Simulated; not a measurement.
Theory: DFT PBE, scalar-relativistic, plane waves, PAW. Several structures of Ge7I were relaxed, and the powder pattern of one of them was computed from 10° to 70° in 2θ (λ = 1.5406 Å; lines under 1 % are left out).

Cu Kα1 powder pattern (kinematic, no thermal factors).
```csv
2θ (°),relative intensity
17.34,3
20.05,2
28.51,2
33.56,2
35.10,100
40.76,49
59.00,33
```

Question: Which structure gives it?
A. Space group Fm-3m (No. 225), cubic, a = 8.849 Å. Ge on a site of symmetry mmm is surrounded by 10 Ge at 3.13 Å and 2 I at 3.13 Å; Ge on a site of symmetry m-3m is surrounded by 12 Ge at 3.13 Å; I is surrounded by 12 Ge at 3.13 Å.
B. Space group R-3m (No. 166), trigonal, a = 10.457 Å, c = 6.549 Å. Ge on a site of symmetry 2 is surrounded by 2 Ge at 2.55 Å and 3 Ge at 2.72 Å; Ge on a site of symmetry -3m is surrounded by 6 Ge at 2.72 Å and 2 I at 3.27 Å; I has 2 Ge at 3.27 Å and 12 Ge at 4.07 Å.
C. Space group P-6m2 (No. 187), hexagonal, a = 6.416 Å, c = 4.994 Å. Around Ge on a site of symmetry mm2 lie 8 Ge at 2.90–3.10 Å, 2 I at 3.21 Å and 2 Ge at 3.52 Å; around Ge on a second site of symmetry mm2 lie 2 Ge at 2.69 Å, 6 Ge at 3.10–3.22 Å and 2 I at 3.29 Å; around I lie 12 Ge at 3.21–3.29 Å; 1 more site not described.

Answer: A. Its strongest line, at 2θ = 35.10°, has d = λ/(2 sin θ) = 2.554 Å and is the (2 2 2) reflection of the conventional Fm-3m cell with a = 8.849 Å. The others have their strongest lines at 29.6° (B); 37.0° (C).

The cells needn't be stable.
